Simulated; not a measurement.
Computed with DFT PBE, scalar-relativistic, plane waves, PAW. All cells share a 420 eV cutoff and Γ-centred k meshes spaced at most about 0.3 Å⁻¹ (about 0.25 or finer for metals, 2π included). No spin polarisation.

Each guess is relaxed in cell and atoms at zero pressure, on a coarse mesh first where it starts far from rest and then on a converged one. The steps can't lower the symmetry of the start, but it can rise. Energies are static (0 K, no zero-point motion).

Two unrelaxed guesses for ZrAl5N6:

A.

```xyz
12
Lattice="3.2717 0.0000 0.0000 -1.6358 2.8333 0.0000 0.0000 0.0000 16.9067" Properties=species:S:1:pos:R:3 pbc="T T T"
Zr    1.6358    0.9444    8.4534
Al    0.0000    1.8889   11.2712
Al    0.0000    1.8889    0.0000
Al    0.0000    1.8889    5.6355
Al    1.6358    0.9444   14.0889
Al    1.6358    0.9444    2.8178
N     0.0000    0.0000    9.8622
N     0.0000    0.0000   15.4979
N     0.0000    0.0000    4.2267
N     0.0000    0.0000   12.6801
N     0.0000    0.0000    1.4088
N     0.0000    0.0000    7.0445
```

B.

```xyz
12
Lattice="3.2717 0.0000 0.0000 -1.6358 2.8333 0.0000 0.0000 0.0000 16.9067" Properties=species:S:1:pos:R:3 pbc="T T T"
Zr    0.0000    1.8889    8.4534
Al    0.0000    1.8889   14.0889
Al    0.0000    1.8889    2.8178
Al    1.6358    0.9444    0.0000
Al    1.6358    0.9444    5.6355
Al    1.6358    0.9444   11.2712
N     0.0000    0.0000   12.6801
N     0.0000    0.0000    1.4088
N     0.0000    0.0000    7.0445
N     0.0000    0.0000   15.4979
N     0.0000    0.0000    4.2267
N     0.0000    0.0000    9.8622
```

Problem. Where do they end, and which end is lower?

Solution. Both fall into one structure. A: P-6m2 at 13.1 Å³/atom → P-6m2 at 9.5 Å³/atom; B: P-6m2 at 13.1 Å³/atom → P-6m2 at 9.5 Å³/atom. Conventional cell: a = 2.913 Å, c = 15.550 Å. Zr is surrounded by 6 N at 2.24 Å, 6 Zr at 2.91 Å and 6 Al at 3.18 Å; Al on a site of symmetry 3m is surrounded by 6 N at 2.10–2.11 Å; Al on a site of symmetry -6m2 has 6 N at 2.11 Å; around N on its first site lie 6 Al at 2.10–2.11 Å and 2 N at 2.49–2.53 Å; 3 more sites not described.

```yaml
crystal:
  lattice:
    - [2.91257, 0.00000, 0.00000]
    - [-1.45629, 2.52236, 0.00000]
    - [0.00000, 0.00000, 15.54963]
  atoms:
    - { symbol: Zr, position: [0.00000, 0.00000, 0.50000] }
    - { symbol: Al, position: [0.00000, 0.00000, 0.83659] }
    - { symbol: Al, position: [0.00000, 0.00000, 0.16341] }
    - { symbol: Al, position: [0.33333, 0.66667, 0.00000] }
    - { symbol: Al, position: [0.33333, 0.66667, 0.32673] }
    - { symbol: Al, position: [0.33333, 0.66667, 0.67327] }
    - { symbol: N, position: [0.66667, 0.33333, 0.75551] }
    - { symbol: N, position: [0.66667, 0.33333, 0.08157] }
    - { symbol: N, position: [0.66667, 0.33333, 0.40438] }
    - { symbol: N, position: [0.66667, 0.33333, 0.91843] }
    - { symbol: N, position: [0.66667, 0.33333, 0.24449] }
    - { symbol: N, position: [0.66667, 0.33333, 0.59562] }
```

Ends held by symmetry can be saddle points. This end isn't the lowest form computed: that has Zr and Al ordered on rock salt sites, space group P-3m1 (No. 164) and lies 0.45 eV/atom below it. The cell is a metal run without spin; a magnetic state may lie lower. Some structure types and database cells were kept out of the candidates from the start, so a known form may be missing.
